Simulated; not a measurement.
Here is an unrelaxed guess for MgZn3O4.

```
Mg Zn O
1.0
     4.59826    0.00000    0.00000
     0.00000    4.59826    0.00000
     0.00000    0.00000    4.59826
Mg Zn O
1 3 4
Direct
  0.00000 0.00000 0.00000
  0.50000 0.00000 0.50000
  0.50000 0.50000 0.00000
  0.00000 0.50000 0.50000
  0.25000 0.75000 0.75000
  0.25000 0.25000 0.25000
  0.75000 0.75000 0.25000
  0.75000 0.25000 0.75000
```

The calculation used DFT PBE, scalar-relativistic, plane waves, PAW. Settings: cutoff 420 eV, Γ-centred mesh 4×4×4 on the computed 8-atom cell, Gaussian smearing of 0.10 eV; no spin polarisation.

The zero of energy is the elements' standard structures at the same level (O₂ as a molecule); no fitted shifts are applied.

Problem. How far from equilibrium is it?

Solution. The pressure is 1.3 GPa (it wants to expand), the largest force is 0.21 eV/Å, and the energy is −1.72 eV/atom against the elements. The shortest distance is 1.99 Å.

Problem. Is it a good guess?

Solution. A good one: relaxing gains under 0.03 eV/atom in 4 ionic steps and ends at −1.718 eV/atom on the finer mesh. The symmetry stays P-43m (No. 215). The volume per atom grows by 1.0 %, from 12.2 to 12.3 Å³. The shortest distance goes from 1.99 Å (Mg–O and Zn–O) to 1.98 Å (Mg–O). Conventional cell: a = 4.613 Å. Mg has 4 O at 1.98 Å; Zn is surrounded by 4 O at 2.00 Å; around O lie 1 Mg at 1.98 Å and 3 Zn at 2.00 Å.

The last run used a 6×6×6 mesh for its 8-atom cell and Gaussian smearing of 0.02 eV. The relaxation can't lower the symmetry of the start, and the grade says only how near the guess is to its own end. A later test with randomly moved atoms came back to the same energy, though modes that don't fit the test's cell weren't probed.

Wall-clock times with 8 atoms in the input, where recorded: PBE single point, 1.9 s; PBE cell relaxation, 15 s. They ran on one thread of Intel Xeon 6975P-C (Granite Rapids). Launch command: `dft run input.yaml --threads 1 --pin off --max-ram 2560MiB --backend cpu --events-out ev --progress --plain --runs-dir out`. This isn't a like-for-like benchmark. The hosts were shared, so the times are rough. The program was a development build.
